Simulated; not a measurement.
**GaN: stable or not**

The structure comes from a generated guess, relaxed at this level; another structure or a mixture of phases may lie lower.

These are results of DFT PBE, scalar-relativistic, plane waves, PAW, not measurements. Cutoff 420 eV, Γ-centred 12×12×2 mesh (12-atom cell), Gaussian smearing of 0.02 eV, no spin polarisation.

```cif
data_structure
_symmetry_space_group_name_H-M 'P 1'
_symmetry_Int_Tables_number 1
_cell_length_a 3.2168
_cell_length_b 3.2168
_cell_length_c 15.7475
_cell_angle_alpha 90.000
_cell_angle_beta 90.000
_cell_angle_gamma 120.000
_cell_volume 141.12
loop_
_atom_site_label
_atom_site_type_symbol
_atom_site_fract_x
_atom_site_fract_y
_atom_site_fract_z
_atom_site_occupancy
Ga1 Ga 0.00000 0.00000 0.18753 1
Ga2 Ga 0.00000 0.00000 0.68753 1
Ga3 Ga 0.33333 0.66667 0.52071 1
Ga4 Ga 0.66667 0.33333 0.02071 1
Ga5 Ga 0.33333 0.66667 0.85398 1
Ga6 Ga 0.66667 0.33333 0.35398 1
N1 N 0.00000 0.00000 0.31265 1
N2 N 0.00000 0.00000 0.81265 1
N3 N 0.33333 0.66667 0.97921 1
N4 N 0.66667 0.33333 0.47921 1
N5 N 0.33333 0.66667 0.64592 1
N6 N 0.66667 0.33333 0.14592 1
```

Formation energies are uncorrected and refer to the elements' standard structures at the same level (N₂ as a molecule).

Task: These tests were run: energy against the elements; random kick, then relaxation without symmetry; phonons at Γ. What do they show?

Result:

```csv
test,result
energy against the elements,−0.439 eV/atom
"random kick, then relaxation without symmetry",returns
phonons at Γ,lowest optical mode 75 cm⁻¹
```

It fails none of these tests. Whether a mixture of other phases lies lower isn't tested here. Phonons away from Γ weren't computed.

The kick test ran on a coarse mesh. The run for the phonons used a 12×12×2 k mesh.

Wall time of the runs, where recorded: PBE single point (12 atoms), 1.5 s; PBE cell relaxation (12 atoms), 23 s; PBE phonon run, 9.9 min. They ran on 4 threads of Arm Neoverse V2. Launch command: `dft run input.yaml --threads 4 --pin off --max-ram 8192MiB --backend cpu --events-out ev --progress --plain --runs-dir out`. Each time covers all that its run computed. The hosts were shared with other jobs. The program was a development build.
